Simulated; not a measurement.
Theory: DFT PBE, scalar-relativistic, plane waves, PAW. All cells share a 420 eV cutoff and Γ-centred k meshes spaced at most about 0.3 Å⁻¹ (about 0.25 or finer for metals, 2π included). No spin polarisation.

Temperature and zero-point effects are left out.

Problem. Order these relaxed structures of Lu2ScN3 by energy, lowest first, with the energy over the lowest of them.
A.

```xyz
6
Lattice="2.3116 -5.3124 0.0000 2.3116 5.3124 0.0000 0.0000 0.0000 3.4599" Properties=species:S:1:pos:R:3 pbc="T T T"
Lu    2.3116   -1.5566    1.7299
Lu    2.3116    1.5566    1.7299
Sc    0.0000    0.0000    0.0000
N     2.3116    3.7876    1.7299
N     2.3116   -3.7876    1.7299
N     2.3116    0.0000    0.0000
```

B.

```xyz
6
Lattice="3.4551 0.0000 0.0000 -1.7275 2.9922 0.0000 0.0000 0.0000 9.1061" Properties=species:S:1:pos:R:3 pbc="T T T"
Lu    1.7275    0.9974    6.0831
Lu    1.7275    0.9974    3.0230
Sc    0.0000    0.0000    0.0000
N     0.0000    0.0000    1.9976
N     0.0000    0.0000    7.1085
N     0.0000    0.0000    4.5531
```

C.

```xyz
6
Lattice="3.3110 0.0000 0.0000 -1.6555 2.8674 0.0000 0.0000 0.0000 8.1021" Properties=species:S:1:pos:R:3 pbc="T T T"
Lu    0.0000    1.9116    2.6652
Lu    1.6555    0.9558    5.4370
Sc    0.0000    0.0000    0.0000
N     0.0000    1.9116    6.8145
N     1.6555    0.9558    1.2876
N     0.0000    0.0000    4.0511
```

Solution. C (0 meV/atom), A (225 meV/atom), B (910 meV/atom). Forms: C P-3m1; A Cmmm; B P-6m2. Counting N atoms around Lu and Sc (those within 1.25 times the shortest such distance or 1.15 times the sum of covalent radii, 1.27 where that leaves under three; a plus sign parts nearer from farther groups): C has Lu 6, Sc 6; A has Lu 5, Sc 6; B has Lu 3+3, Sc 2. All come from invented guesses.

Cells relaxed within their symmetry can be saddle points. Some candidate types were left out of the draw beforehand, so a known form may be missing.
